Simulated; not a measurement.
# NaAu2: a short molecular-dynamics run

A trajectory of NaAu2, a defect cell with 6 atoms that was not relaxed first: 20 steps of 1.5 fs under a Langevin thermostat at 2000 K.

Program: an electronic-structure code. Level of theory: DFT PBE, plane waves, PAW, scalar-relativistic, no spin polarisation. These are calculated values, not measurements.

### Step 1. Starting point

The cell holds 6 atoms (Au4Na2): a = 5.652 Å, b = 5.578 Å, c = 5.522 Å, α = 56.38°, β = 57.49°, γ = 60.15°.

As a file:

```xyz
6
Lattice="0.0338 4.0664 3.9257 4.0318 0.1059 3.8536 3.9205 3.8830 0.2173" Properties=species:S:1:pos:R:3 pbc="T T T"
Na    4.0362    0.1275    3.8470
Au    1.9691    2.0232    1.9879
Au    5.0116    5.0315    5.0153
Au    4.9197    2.9513    3.0257
Na    3.0428    3.1336    4.8089
Au    2.9886    4.9950    3.0807
```

### Step 2. Molecular dynamics

input.yaml reads:

```yaml
crystal:
  lattice:
    - [0.033807, 4.066424, 3.92569]
    - [4.031805, 0.105902, 3.853596]
    - [3.920455, 3.882978, 0.217253]
  atoms:
    - { symbol: Na, position: [0.001206, 0.996815, 0.004392] }
    - { symbol: Au, position: [0.253166, 0.243889, 0.249262] }
    - { symbol: Au, position: [0.624306, 0.630247, 0.624792] }
    - { symbol: Au, position: [0.124691, 0.623614, 0.612473] }
    - { symbol: Na, position: [0.617978, 0.610279, 0.143197] }
    - { symbol: Au, position: [0.62619, 0.126164, 0.627171] }
kpoints:
  mp_grid: { grid: [3, 3, 4] }
magnetization:
  spin_polarized: false
scf:
  occupations: { method: cold, width: 0.15 }
hamiltonian:
  pseudopotentials: { kind: paw }
  xc: pbe
basis:
  ecutwfc: 420
md:
  timestep: 1.5
  n_steps: 20
  ensemble: nvt_langevin
  temperature: 2000.0
  initial_velocities: maxwell_boltzmann
  seed: 276878
```

Started as:

```console
> dft run input.yaml --threads 2 --pin off --max-ram 2560MiB --backend cpu --events-out ev --progress --plain --runs-dir out
```

What it wrote, shortened:

```text
Warning: md: disabling space-group detection — thermal motion breaks the input geometry's symmetry, so no spatial operation reduces the k-mesh or symmetrises the density; time reversal is kept, so that k and −k are solved as one point where they differ and the mesh holds both, and exact [...]
Warning: RAYON_NUM_THREADS=2 ignored (pool sized by the plan → 2); use --threads N
[...]
Pseudopotentials: kind: paw
Pseudopotential: Na, paw, valence charge 9, recommended cutoff 420 eV (normal), Na.paw
Pseudopotential: Au, paw, valence charge 19, recommended cutoff 420 eV (normal), Au.paw
Functional definition: PBE
[...]
Crystal: 6 atoms, lattice volume = 117.196 Å³
Basis set: ecut = 420 eV, 2287 PW (Γ), exchange–correlation on 80×80×80 points (8 copies of the dense FFT grid, shifted against one another)
Bands: 57, of which v1, the nominal top of the filled ones, is band 47 counted from 1 (46 counted from 0)
Symmetry: 1 space group operations
k-points: 19 of 36 (time reversal used)
[...]
SCF iter   1: F=—  HF=-55570.869268 eV  |F-HF|=—  |Δ(HF+E_count)|=         —  Δρ=3.60e-3  dr2=2.34e-2  ethr=1.77e-3  ⟨swp⟩=6.3  Hψ=3703  notcnv=0  defer=20
[...]
md step     0: t =     0.00 fs  T =  1666.7 K  F+E_penalty+E_count = -55570.86563476 eV  E_kin = 1.292600 eV  (9 SCF iters)
[...]
md step     5: t =     7.50 fs  T =  1725.7 K  F+E_penalty+E_count = -55570.78382769 eV  E_kin = 1.338363 eV  (6 SCF iters)
[...]
md step    10: t =    15.00 fs  T =  1757.6 K  F+E_penalty+E_count = -55570.68383965 eV  E_kin = 1.363094 eV  (8 SCF iters)
[...]
md step    15: t =    22.50 fs  T =  1782.7 K  F+E_penalty+E_count = -55570.57670659 eV  E_kin = 1.382615 eV  (5 SCF iters)
[...]
md step    19: t =    28.50 fs  T =  2021.2 K  F+E_penalty+E_count = -55570.44808151 eV  E_kin = 1.567600 eV  (5 SCF iters)
[...]
md step    20: t =    30.00 fs  T =  1949.3 K  F+E_penalty+E_count = -55570.40939813 eV  E_kin = 1.511772 eV  (8 SCF iters)
SCF converged after 8 iterations
Stability not checked: this state was not tested for a lower state beside it, because cold or Methfessel-Paxton smearing, or corrected tetrahedra, fill the levels in a way that the test cannot read (fill_not_monotonic; see scf.lower_state_search)
Free energy (F): -55570.409398 eV
[...]
E sigma→0 (E₀):  -55570.407140 eV
Entropy (-TS):   -0.006773 eV (-1.129 meV/atom)
Fermi energy:    13.418210 eV
[...]
--- Forces (eV/Å), atoms counted from 1 ---
  atom   1  Na    -0.76228318    -0.71946994    -0.03379560
  atom   2  Au    -0.12218727    -0.14679009    -0.29042723
  atom   3  Au    -0.81648298    -0.60302759    -0.15636864
  atom   4  Au    -0.04599868     0.95230126    -0.25931794
  atom   5  Na     0.58979998     0.51867543     0.80103436
  atom   6  Au     1.15714125    -0.00169676    -0.06112560
[...]
--- MD trajectory: 20 steps, t = 0.0 → 30.0 fs ---
  final state: T = 1949.3 K   F+E_penalty+E_count = -55570.40939813 eV   E_kin = 1.511772 eV
```

It took 85 s on 2 threads of Arm Neoverse V2, shared host; peak memory 0.47 GiB.

### Step 3. Frames and traces

Every step; energies are changes from step 0; msd is the mean square displacement from the start, the centre of mass held:

```
time (fs)  T (K)  potential energy change (meV/atom)  msd Na (Å²)  msd Au (Å²)
      0.0   1667                                 0.0        0.000        0.000
      1.5   1596                                 2.1        0.000        0.000
      3.0   1536                                 4.7        0.002        0.000
      4.5   1830                                 7.5        0.004        0.000
      6.0   1677                                10.4        0.006        0.001
      7.5   1726                                13.6        0.009        0.001
      9.0   1760                                17.0        0.013        0.002
     10.5   1593                                20.5        0.018        0.002
     12.0   1661                                23.8        0.022        0.003
     13.5   1467                                27.0        0.027        0.004
     15.0   1758                                30.3        0.033        0.005
     16.5   1884                                33.8        0.039        0.006
     18.0   1895                                37.2        0.047        0.007
     19.5   1773                                40.6        0.055        0.008
     21.0   1621                                44.2        0.063        0.009
     22.5   1783                                48.2        0.072        0.010
     24.0   1851                                52.6        0.080        0.012
     25.5   1860                                57.5        0.088        0.013
     27.0   1901                                63.3        0.098        0.015
     28.5   2021                                69.6        0.107        0.016
     30.0   1949                                76.0        0.115        0.018
```

time (fs), T (K) and a bar:
```
      0.0       1667 ###########
      1.5       1596 #######
      3.0       1536 ####
      4.5       1830 ####################
      6.0       1677 ###########
      7.5       1726 ##############
      9.0       1760 ################
     10.5       1593 #######
     12.0       1661 ###########
     13.5       1467 
     15.0       1758 ################
     16.5       1884 #######################
     18.0       1895 #######################
     19.5       1773 #################
     21.0       1621 ########
     22.5       1783 #################
     24.0       1851 #####################
     25.5       1860 #####################
     27.0       1901 ########################
     28.5       2021 ##############################
     30.0       1949 ##########################
```

### Step 4. Frames from the trajectory

Extended XYZ, with forces in eV/Å:

```xyz
6
Lattice="0.034 4.066 3.926 4.032 0.106 3.854 3.920 3.883 0.217" Properties=species:S:1:pos:R:3:forces:R:3 pbc="T T T" time_fs=3.0 T=1536 dE=0.0281
Na    4.073    0.159    3.866   -0.243   -0.225    0.071
Au    1.978    2.028    1.997   -0.108   -0.087    0.007
Au    5.017    5.031    5.002    0.052   -0.015   -0.305
Au    4.918    2.948    3.036    0.554    0.194   -0.266
Na    3.030    3.146    4.794   -0.440   -0.475    0.892
Au    2.976    4.989    3.076    0.186    0.608   -0.399
6
Lattice="0.034 4.066 3.926 4.032 0.106 3.854 3.920 3.883 0.217" Properties=species:S:1:pos:R:3:forces:R:3 pbc="T T T" time_fs=7.5 T=1726 dE=0.0818
Na    4.123    0.202    3.897   -0.345   -0.302    0.021
Au    1.994    2.041    2.010   -0.113   -0.083   -0.026
Au    5.024    5.032    4.981   -0.040   -0.022   -0.275
Au    4.917    2.944    3.050    0.590    0.193   -0.333
Na    3.001    3.156    4.768   -0.386   -0.544    1.109
Au    2.957    4.983    3.072    0.294    0.757   -0.496
6
Lattice="0.034 4.066 3.926 4.032 0.106 3.854 3.920 3.883 0.217" Properties=species:S:1:pos:R:3:forces:R:3 pbc="T T T" time_fs=12.0 T=1661 dE=0.1426
Na    4.167    0.244    3.930   -0.441   -0.396   -0.010
Au    2.011    2.054    2.020   -0.112   -0.089   -0.055
Au    5.028    5.027    4.961   -0.123   -0.015   -0.243
Au    4.921    2.935    3.065    0.582    0.266   -0.422
Na    2.983    3.147    4.744   -0.347   -0.531    1.234
Au    2.933    4.981    3.070    0.441    0.764   -0.504
6
Lattice="0.034 4.066 3.926 4.032 0.106 3.854 3.920 3.883 0.217" Properties=species:S:1:pos:R:3:forces:R:3 pbc="T T T" time_fs=15.0 T=1758 dE=0.1818
Na    4.193    0.264    3.955   -0.499   -0.446   -0.034
Au    2.026    2.062    2.025   -0.113   -0.096   -0.077
Au    5.029    5.021    4.949   -0.183   -0.036   -0.216
Au    4.924    2.926    3.073    0.548    0.330   -0.450
Na    2.968    3.135    4.729   -0.289   -0.482    1.267
Au    2.920    4.982    3.071    0.537    0.730   -0.489
6
Lattice="0.034 4.066 3.926 4.032 0.106 3.854 3.920 3.883 0.217" Properties=species:S:1:pos:R:3:forces:R:3 pbc="T T T" time_fs=18.0 T=1895 dE=0.2231
Na    4.217    0.282    3.986   -0.554   -0.490   -0.068
Au    2.044    2.069    2.031   -0.115   -0.108   -0.109
Au    5.029    5.016    4.938   -0.274   -0.103   -0.185
Au    4.928    2.917    3.078    0.488    0.415   -0.448
Na    2.948    3.109    4.712   -0.180   -0.360    1.244
Au    2.907    4.984    3.075    0.635    0.646   -0.433
6
Lattice="0.034 4.066 3.926 4.032 0.106 3.854 3.920 3.883 0.217" Properties=species:S:1:pos:R:3:forces:R:3 pbc="T T T" time_fs=22.5 T=1783 dE=0.2889
Na    4.244    0.308    4.027   -0.620   -0.554   -0.102
Au    2.071    2.077    2.041   -0.121   -0.127   -0.170
Au    5.032    5.009    4.926   -0.481   -0.278   -0.168
Au    4.937    2.903    3.086    0.313    0.577   -0.372
Na    2.908    3.063    4.694    0.095   -0.069    1.102
Au    2.889    4.988    3.081    0.814    0.451   -0.291
6
Lattice="0.034 4.066 3.926 4.032 0.106 3.854 3.920 3.883 0.217" Properties=species:S:1:pos:R:3:forces:R:3 pbc="T T T" time_fs=27.0 T=1901 dE=0.3796
Na    4.273    0.335    4.045   -0.706   -0.654   -0.064
Au    2.099    2.083    2.054   -0.121   -0.139   -0.238
Au    5.032    5.003    4.915   -0.695   -0.486   -0.165
Au    4.946    2.884    3.094    0.096    0.791   -0.288
Na    2.871    3.010    4.691    0.417    0.292    0.904
Au    2.871    4.985    3.091    1.010    0.196   -0.149
6
Lattice="0.034 4.066 3.926 4.032 0.106 3.854 3.920 3.883 0.217" Properties=species:S:1:pos:R:3:forces:R:3 pbc="T T T" time_fs=30.0 T=1949 dE=0.4562
Na    4.292    0.348    4.057   -0.762   -0.719   -0.034
Au    2.118    2.089    2.064   -0.122   -0.147   -0.290
Au    5.030    4.998    4.907   -0.816   -0.603   -0.156
Au    4.952    2.871    3.100   -0.046    0.952   -0.259
Na    2.854    2.975    4.689    0.590    0.519    0.801
Au    2.856    4.985    3.097    1.157   -0.002   -0.061
```

### Step 5. What came out

```
                             quantity                             value
                               length                20 steps of 1.5 fs
     temperature, first and last step                   1667 and 1949 K
             temperature, second half  mean 1845 K, from 1621 to 2021 K
        potential energy, second half       +50 meV/atom from the start
mean square displacement, second half             Na 0.072, Au 0.011 Å²
```

What this shows: Against a set 2000 K the second half averages 1845 K with a spread of 103 K (in equilibrium 6 atoms would scatter by about 667 K, over a far longer run). The farthest move is 0.38 Å, against a mean nearest distance of 2.7 Å at the start: no atom has changed site so far. 30 fs on 6 atoms is far too short and small for converged averages. The k-mesh is coarse for this cell.
